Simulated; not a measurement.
Calculated ¹⁷O NMR of the central transition for YPO4

Cell: a COD entry, ions relaxed with PBE at fixed cell.

Space group I4_1/amd:1 (No. 141); a = 6.8620, c = 6.1740 Å.

```
site  Wyckoff  site symmetry       x       y       z
   Y       4a           -4m2  0.0000  0.0000  0.0000
   P       4b           -4m2  0.0000  0.0000  0.5000
   O      16h            .m.  0.0000  0.1760  0.3412
```

One atom of each set is listed; the run and its k-mesh use a cell of 12 atoms with edges of 5.75, 5.75, 5.75 Å.

Method: Kohn–Sham DFT, r2SCAN, plane waves and PAW, scalar-relativistic, 500 eV cutoff, Γ-centred 5×5×5 k-points, Fermi–Dirac smearing 0.02 eV.

¹⁷O has I = 5/2 and Q = -25.58 mb (Pyykkö 2018); at 9.4 T its Larmor frequency is ν₀ = 54.3 MHz. Only the quadrupole interaction is simulated: positions count from each site's isotropic chemical shift, and J coupling is left out, as are shift anisotropy and dipolar coupling, which fast spinning averages.

Problem. What does the ¹⁷O spectrum (fast magic-angle spinning) show for each site?

Solution. 

```tsv
site	first shell	C_Q (MHz)	η	P_Q (MHz)	δ_QIS (ppm)	breadth (kHz)
O	1 P at 1.56 Å, 2 Y at 2.29–2.43 Å	-5.93	0.12	5.95	-72.1	8.67
```

δ_QIS = −(ν_Q²/30ν₀²)[I(I+1) − 3/4](1 + η²/3) × 10⁶ ppm with ν_Q = 3|C_Q|/[2I(2I−1)]; it falls as 1/B₀² in ppm, and the breadth as 1/B₀ in kHz.

At O V_zz points along its shortest bond, to P (within 6°).

At this cell the r2SCAN pressure is -4 GPa (principal stresses up to 9 GPa in size), so with r2SCAN the cell would shrink if it were relaxed. The entry's cell may itself be off. The largest force is 0.6 eV/Å, so the atoms aren't at the calculated equilibrium and relaxing them would move these values. Without spin–orbit coupling (the program notes it for Y) the gradients can shift by some per cent, and by up to a factor of two, as the program warns. The database positions were far from equilibrium, so the relaxed structure may not be the compound's real one.

Time and hardware: the run behind this (12 atoms in its input) took 24 s on one thread of Arm Neoverse V2. The command was `dft run input.yaml --threads 1 --pin off --max-ram 2560MiB --backend cpu --events-out ev --progress --plain --runs-dir out`. The host was shared with other jobs. The program was a development build.
